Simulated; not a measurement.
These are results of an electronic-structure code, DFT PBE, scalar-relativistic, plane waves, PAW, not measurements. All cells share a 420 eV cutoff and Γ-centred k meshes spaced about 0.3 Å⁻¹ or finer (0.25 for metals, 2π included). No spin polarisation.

Temperature and zero-point effects are left out.

Compare these two cells of Sr₄LiS₂, each relaxed at this level.

A. Space group R-3m (No. 166), trigonal, a = 9.783 Å, c = 10.696 Å. Li has 2 S at 2.42 Å and 6 Sr at 3.34 Å; Sr on a site of symmetry 2/m has 2 S at 2.90 Å and 2 Li at 3.34 Å; Sr on a site of symmetry -3m is surrounded by 2 S at 2.93 Å, 6 Sr at 4.55 Å, 6 Sr at 4.89 Å and 2 Li at 5.35 Å; S is surrounded by 1 Li at 2.42 Å and 4 Sr at 2.90–2.93 Å.

B. Space group P3m1 (No. 156), trigonal, a = 4.304 Å, c = 17.760 Å. Around Li lie 4 Sr at 3.57–3.75 Å and 6 Li at 4.30 Å; Sr on its first site has 3 Li at 3.75 Å and 9 Sr at 4.30–4.55 Å; Sr on its second site is surrounded by 4 S at 2.78–2.93 Å, 9 Sr at 4.21–4.30 Å and 3 Sr at 4.85 Å; Sr on its third site has 3 S at 3.10 Å, 1 Li at 3.57 Å and 9 Sr at 4.21–4.30 Å; S on its first site is surrounded by 6 Sr at 2.93–3.10 Å; 2 more sites not described.

Problem. Which would you expect to be lower, and how large is the difference?

Solution. B is lower, by 53 meV/atom. A has space group R-3m (No. 166), 42.2 Å³/atom and no gap on its mesh; B has space group P3m1 (No. 156), 40.7 Å³/atom and no gap. Counting Li or Sr atoms around S (for each partner element, those within 1.25 times its shortest distance or 1.15 times the sum of covalent radii, where it is the nearest in units of that sum or under 1.3; a slash parts the counts of unlike sites), A has S 5 and B has S 4/6. The denser one is the lower, and pressure would at first widen the difference. Both come from trial cells of a structure search, whose lowest cell (R3m, 36.1 Å³/atom) lies 181 meV/atom below the lower of the two.

In R-3m, P3m1 an odd number of electrons in the primitive cell allows no gap without spin; a larger cell or a magnetic state could open one. With atoms moved at random, B (by 181 meV/atom) fell into a lower structure. A had no clear such test and can be a saddle point. Some structure types and database cells were kept out of the candidates from the start, so a known form may be missing.

Timing: 3 of the runs behind this (PBE cell relaxation; inputs of 7 atoms) took 78 s to 9.4 min of wall time each, on one thread of Intel Xeon Platinum 8375C (Ice Lake). Launch command: `dft run input.yaml --threads 1 --pin off --max-ram 2560MiB --backend cpu --events-out ev --progress --plain --runs-dir out`. The hosts were shared, and the program was a development build.
